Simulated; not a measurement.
## MgCuO$_{3}$, a known structure type with other elements, at an estimated volume

```xyz
10
Lattice="2.5200 4.3647 0.0000 -2.5200 4.3647 0.0000 -2.5200 1.4549 4.6198" Properties=species:S:1:pos:R:3 pbc="T T T"
Mg    0.0000    2.9098    0.3090
Mg   -2.5200    7.2745    4.3108
Cu   -2.5200    4.3647    2.0091
Cu    0.0000    5.8196    2.6107
O    -0.9828    4.4599    3.4151
O    -3.3710    5.6484    3.4151
O    -0.6862    7.3506    3.4151
O    -1.5372    5.7245    1.2047
O     0.8510    4.5360    1.2047
O    -1.8338    2.8337    1.2047
```

Level: r2SCAN, no spin polarisation; 500 eV; 6×6×6 Γ-centred mesh; gaussian occupations (width 0.0148 eV); the program, fixed geometry.

Problem. Is the cell too large or too small?

Solution. The pressure is -6.4 GPa (compression positive), so with the atoms held at these fractions the cell would first shrink; the forces are large, so a full relaxation may end otherwise. The principal stresses -10.0, -4.5, -4.5 GPa differ, so its shape would change too.

Problem. What do density and ELF say about some of the short contacts?

Solution. Cu–O at 1.86 Å: least valence density 0.82 e/Å³ and ELF 0.27 there. Mg–O at 2.04 Å: least valence density 0.29 e/Å³ and ELF 0.06 there. These are pseudo-fields; inside the PAW spheres they differ from the all-electron ones.

Problem. Is it stable against the elements?

Solution. -1.21 eV an atom against the elements' usual phases (free molecules for gases, crystals otherwise, with no correction for O₂ or N₂), so it is bound against them; other compounds may still compete. Relaxing would lower it.

Problem. Which element gives electrons and which takes them?

Solution. Bader charges in e: Mg +1.76, Cu +1.47, O -1.07. In the mean Mg gives up most and O takes most.

Problem. Which atom feels the largest force, and which way?

Solution. The largest is on Cu3 (and as large on other atoms): 2.29 eV/Å, components (0.00, 0.00, 2.29). It makes 116° with the line to a nearest neighbour, O8 at 1.86 Å.

Problem. Is there a gap?

Solution. It is a metal, with about 8 states/eV a cell as the mean within 0.25 eV of the Fermi level, mostly O p (64 %) and Cu d (32 %).

Origin: a known structure type with other elements, at an estimated volume, so it need not be a known compound. Caveats: many states at the Fermi level without spin polarisation, so a magnetic state may lie lower; atoms or cell far from equilibrium.

The run behind this (10 atoms in its input) took 1.9 min of wall time on one thread of Intel Xeon Platinum 8488C (Sapphire Rapids), with a peak memory of 0.83 GiB. The command was `dft run input.yaml --threads 1 --pin off --max-ram 2560MiB --backend cpu --events-out ev --progress --plain --runs-dir out`. The host was shared with other jobs. The program was a development build.
